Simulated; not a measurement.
All numbers below come from an electronic-structure code, DFT PBE, scalar-relativistic, plane waves, PAW. All cells share a 420 eV cutoff and Γ-centred k meshes spaced about 0.3 Å⁻¹ or finer (0.25 for metals, 2π included). No spin polarisation.

Temperature and zero-point effects are left out.

Compare these two cells of Si3Br, each relaxed at this level.

A. Space group P-3m1 (No. 164), trigonal, a = 3.892 Å, c = 15.232 Å. Around Si on its first site lie 1 Br at 2.24 Å and 3 Si at 2.37 Å; around Si on its second site lie 4 Si at 2.37–2.39 Å; Si on its third site is surrounded by 4 Si at 2.38–2.39 Å; Br is surrounded by 1 Si at 2.24 Å.

B. Space group Pmna (No. 53), orthorhombic, a = 3.928 Å, b = 17.450 Å, c = 5.811 Å. Si on its first site has 1 Br at 2.23 Å and 3 Si at 2.36–2.37 Å; around Si on its second site lie 4 Si at 2.36–2.40 Å; around Si on its third site lie 4 Si at 2.40–2.42 Å; around Br lies 1 Si at 2.23 Å.

Problem. Which would you expect to be lower, and how large is the difference?

Solution. A is lower, by 41 meV/atom. A has space group P-3m1 (No. 164), 25.0 Å³/atom and a gap of 0.69 eV on its mesh; B has space group Pmna (No. 53), 24.9 Å³/atom and a gap of 1.03 eV. A and B both hold Si–Si nets. Both come from trial cells of a structure search, whose lowest cell (R-3m, 25.0 Å³/atom) lies 11 meV/atom below the lower of the two.

No dispersion correction is applied, so the spacing and binding between layers, chains or molecules are poorly described (P-3m1, Pmna), and this can change margins and order among such cells. Kohn–Sham gaps at this level usually fall short of measured ones. With atoms moved at random, A and B came back. Some candidate types were left out of the draw beforehand, so a known form may be missing.

Cost: 3 of the runs behind this (PBE cell relaxation; inputs of 8 to 16 atoms) needed 99 s to 7 min of wall time each, on one thread of Intel Xeon at 2.7 GHz. Launch command: `dft run input.yaml --threads 1 --pin off --max-ram 2560MiB --backend cpu --events-out ev --progress --plain --runs-dir out`. The hosts were shared, and the program was a development build.
